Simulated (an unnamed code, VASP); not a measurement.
# Co (0001) in two plane-wave programs, part 3 of 3

Aim: how closely do two programs agree when they are given the same cell, functional and k mesh? The cell is taken from a series of runs on this material, whose earlier steps may have relaxed, scaled, displaced or heated it; both programs get it as it stands.

VASP 6.6.1 and the unnamed code.

So far: The starting structure; the unnamed code: single point, PBE, pair 1; VASP: single point, PBE, pair 1; Comparison; the unnamed code: single point, PBE, pair 2; VASP: single point, PBE, pair 2.

**8. The unnamed code: single point, PBE, pair 3**

Level of this step: the unnamed code beside VASP: Kohn-Sham DFT, plane waves, PBE (unnamed code).

With cell and atoms fixed, the geometry can't cause a difference; cores, projectors, grids and the points listed under the comparison can. This pair takes another cell of the material, with 6 atoms against 7 for the pair before.

The cell is taken from a series of runs on this material, whose earlier steps may have relaxed, scaled, displaced or heated it; both programs get it as it stands.

File input.yaml:

```yaml
crystal:
  lattice:
    - [2.51, 0.0, 0.0]
    - [1.255, 2.1737237635, 0.0]
    - [0.0, 0.0, 28.17805]
  atoms:
    - { symbol: Co, position: [0.6666666667, 0.6666666667, 0.3193975453], spin: 1.7 }
    - { symbol: Co, position: [0.0, 0.0, 0.3916385272], spin: 1.7 }
    - { symbol: Co, position: [0.6666666667, 0.6666666667, 0.4638795091], spin: 1.7 }
    - { symbol: Co, position: [0.0, 0.0, 0.5361204909], spin: 1.7 }
    - { symbol: Co, position: [0.6666666667, 0.6666666667, 0.6083614728], spin: 1.7 }
    - { symbol: Co, position: [0.0, 0.0, 0.6806024547], spin: 1.7 }
magnetization:
  spin_polarized: true
kpoints:
  mp_grid: { grid: [19, 19, 1] }
hamiltonian:
  xc: pbe
scf:
  occupations: { method: fermi_dirac, width: 0.1 }
  convergence: { dr2_threshold: 1.0e-09 }
efield:
  axis: 3
  dipole_correction: true
  ramp_position: 0.97
  ramp_width: 0.06
output:
  write_potential: true
  write_density: true
  volumetric_format: npy
```

Started as:

```
> dft run input.yaml --threads 4 --pin off --max-ram 6144MiB --backend cpu --events-out ev --progress --plain --runs-dir out
```

Numbers of over 12 decimals in the logs are rounded to 6 here.

The program printed:

```text
[...]
Crystal: 6 atoms, lattice volume = 153.741 Å³
Basis set: ecut = 420 eV, 3017 PW (Γ)
Bands: 68, of which v1, the nominal top of the filled ones, is band 51 counted from 1 (50 counted from 0)
Symmetry: 6 space group operations
k-points: 40 of 361 (time reversal used)
[...]
k-point 1 ↑: bands = [... 47 lower, 3.2560, 3.2605, 3.4992, 3.5094, 3.7507, 3.7970, 3.8965, 3.9906, ... 13 higher]
  k-point 2 ↑: bands = [... 47 lower, 3.1690, 3.2197, 3.3576, 3.4711, 3.5423, 3.7168, 3.7756, 4.0213, ... 13 higher]
  k-point 39 ↓: bands = [... 47 lower, 5.8898, 5.9041, 6.0342, 6.0457, 6.1176, 6.1916, 6.1942, 9.9449, ... 13 higher]
[key lines of the parts left out:]
SCF converged after 17 iterations
Magnetization: 10.0867 μB (56.0433 up, 45.9567 down)
Free energy (F): -30755.490949 eV
Fermi energy:    5.142956 eV
Dipole field:    D = 0.000006 V/Å  (p = 0.000005 e·Å, saw-weighted, corrected)
Work function:   Φ+ = 4.9851 eV   Φ− = 4.9853 eV
```

Elapsed: 1.9 min, on 4 threads of AMD EPYC 7R43 (Zen 3), shared host.

**9. VASP: single point, PBE, pair 3**

The same cell, functional, mesh and smearing now go to VASP, with its own data sets.

File INCAR:

```
SYSTEM = Co
PREC = Accurate
ENCUT = 520
EDIFF = 1E-06
NELM = 200
ISMEAR = -1
SIGMA = 0.1
LREAL = .FALSE.
ALGO = Normal
GGA = PE
NBANDS = 43
ISPIN = 2
MAGMOM = 1.81 1.75 1.71 1.71 1.75 1.81
LASPH = .TRUE.
LMAXMIX = 4
LORBIT = 11
LWAVE = .FALSE.
LCHARG = .FALSE.
ISIF = 2
LDIPOL = .TRUE.
IDIPOL = 3
DIPOL = 0.5 0.5 0.5
LVHAR = .TRUE.
GGA_COMPAT = .FALSE.
NELMDL = -8
KPAR = 2
```

File POSCAR:

```
Co
1.0
    2.5100000000      0.0000000000      0.0000000000
    1.2550000000      2.1737237635      0.0000000000
    0.0000000000      0.0000000000     28.1780500000
Co
6
Direct
    0.6666666666      0.6666666666      0.3193975453
    1.0000000000      1.0000000000      0.3916385272
    0.6666666666      0.6666666666      0.4638795091
    1.0000000000      1.0000000000      0.5361204909
    0.6666666666      0.6666666666      0.6083614728
    1.0000000000      1.0000000000      0.6806024547
```

File KPOINTS:

```
Automatic mesh
0
Gamma
19 19 1
0 0 0
```

Potentials, in the order of the species: Co (PBE family, release 64).

Started as:

```
> mpirun -np 2 vasp_std
```

The program printed:

```text
[banner, memory and clock lines left out]
running    2 mpi-ranks, on    1 nodes
[...]
LDA part: xc-table for (Slater+PW92), standard interpolation
 POSCAR, INCAR and KPOINTS ok, starting setup
[...]
entering main loop
       N       E                     dE             d eps       ncg     rms          rms(c)
DAV:   1     0.407595454246E+03    0.40760E+03   -0.23285E+04  6888   0.135E+03
DAV:   2    -0.164216346372E+02   -0.42402E+03   -0.39575E+03  6880   0.302E+02
DAV:   3    -0.464916829207E+02   -0.30070E+02   -0.27667E+02  7362   0.116E+02
DAV:   4    -0.470218957613E+02   -0.53021E+00   -0.52897E+00  7601   0.171E+01
[...]
DAV:  34    -0.407996382831E+02   -0.15347E-04   -0.94811E-07  4961   0.603E-03    0.379E-03
DAV:  35    -0.407996456420E+02   -0.73589E-05   -0.66933E-07  4858   0.429E-03    0.200E-03
DAV:  36    -0.407996464252E+02   -0.78318E-06   -0.15130E-07  4795   0.140E-03
   1 F= -.40799646E+02 E0= -.40694576E+02  d E =-.210140E+00  mag=    10.0335
```

From OUTCAR (step 9):

```text
  Total       -3.5622908     -3.5622908     -2.8395020      0.0000000      0.0000000     -0.0000000
  in kB      -37.1236731    -37.1236731    -29.5912799      0.0000000      0.0000000     -0.0000000
  external PRESSURE =     -34.6128754 kB  Pullay stress =       0.0000000 kB

 POSITION                                       TOTAL-FORCE (eV/Angst)
 -----------------------------------------------------------------------------------
      2.51000      1.44915      9.00000         0.000000     -0.000000      0.471745
      0.00000      0.00000     11.03561         0.000000     -0.000000     -0.368721
      2.51000      1.44915     13.07122         0.000000     -0.000000      0.138959
      0.00000      0.00000     15.10683        -0.000000      0.000000     -0.138959
      2.51000      1.44915     17.14244         0.000000      0.000000      0.368721
      0.00000      0.00000     19.17805        -0.000000      0.000000     -0.471745
 -----------------------------------------------------------------------------------
    total drift:                               -0.000000     -0.000000     -0.000036

  FREE ENERGIE OF THE ION-ELECTRON SYSTEM (eV)
  ---------------------------------------------------
  free  energy   TOTEN  =       -40.7996464252 eV

  energy  without entropy=      -40.5895065020  energy(sigma->0) =      -40.69457646

 magnetization (x)
# of ion       s       p       d       tot
------------------------------------------
    1       -0.010  -0.041   1.812   1.761
    2       -0.015  -0.053   1.753   1.685
    3       -0.014  -0.053   1.714   1.646
    4       -0.014  -0.053   1.714   1.646
    5       -0.015  -0.053   1.753   1.685
    6       -0.010  -0.041   1.812   1.761
--------------------------------------------------
tot         -0.077  -0.296  10.558  10.184

[... 3 further parts left out ...]
[key lines of the parts left out:]
E-fermi :   1.5821
```

**10. Side by side**

What differs besides the data sets and the points named for the pairs above, as far as they apply: the data sets hold 102 valence electrons in the unnamed code (on its default PAW (the set named soft_2) files) and 54 in VASP. Total energies have different zeros and are not compared.

Both answers:

```tsv
quantity	unnamed code	VASP	difference
total moment (μB)	10.09	10.03	+0.05
moment on Co1 (μB)	1.81	1.76	+0.05
moment on Co6 (μB)	1.81	1.76	+0.05
moment on Co5 (μB)	1.75	1.69	+0.06
moment on Co2 (μB)	1.75	1.69	+0.06
moment on Co4 (μB)	1.71	1.65	+0.06
moment on Co3 (μB)	1.71	1.65	+0.06
work function, lower of the two faces (eV)	4.99	4.96	+0.03
work function, higher of the two faces (eV)	4.99	4.96	+0.03
```

Where the cell holds vacuum, a pressure given here is an average over it and none of the material.

**11. What came out**

```yaml
difference_in_work_function_higher_of_the_two_faces_single_point_pbe_pair_1: 0.026 eV
difference_in_work_function_higher_of_the_two_faces_single_point_pbe_pair_2: 0.026 eV
difference_in_work_function_higher_of_the_two_faces_single_point_pbe_pair_3: 0.029 eV
```

In words: The difference in work function, higher of the two faces is 0.026 eV (single point, PBE, pair 1). The data sets hold unlike numbers of valence electrons (85 in the unnamed code and 45 in VASP, 119 in the unnamed code and 63 in VASP and 102 in the unnamed code and 54 in VASP), so part of the differences may come from the potentials. 4 further pairs of this series are not shown here. Such differences can come from data sets, numerical settings and the points named under the comparisons, not from the functional's error against experiment.

[Lines on the potential files, build, host, timing and source positions are cut from VASP's logs without a mark.]

[Logs are printed without paths, hosts, clocks, repeated set-up lines and the standing remarks that a program may print on its own settings, such as how far it seeks lower states.]

[Hosts, paths, dates, database ids (printed as entryN), source tags and the programs' standing remarks are cut or masked in the printed files.]

[VASP runs that did not converge can be left out without a line of their own.]
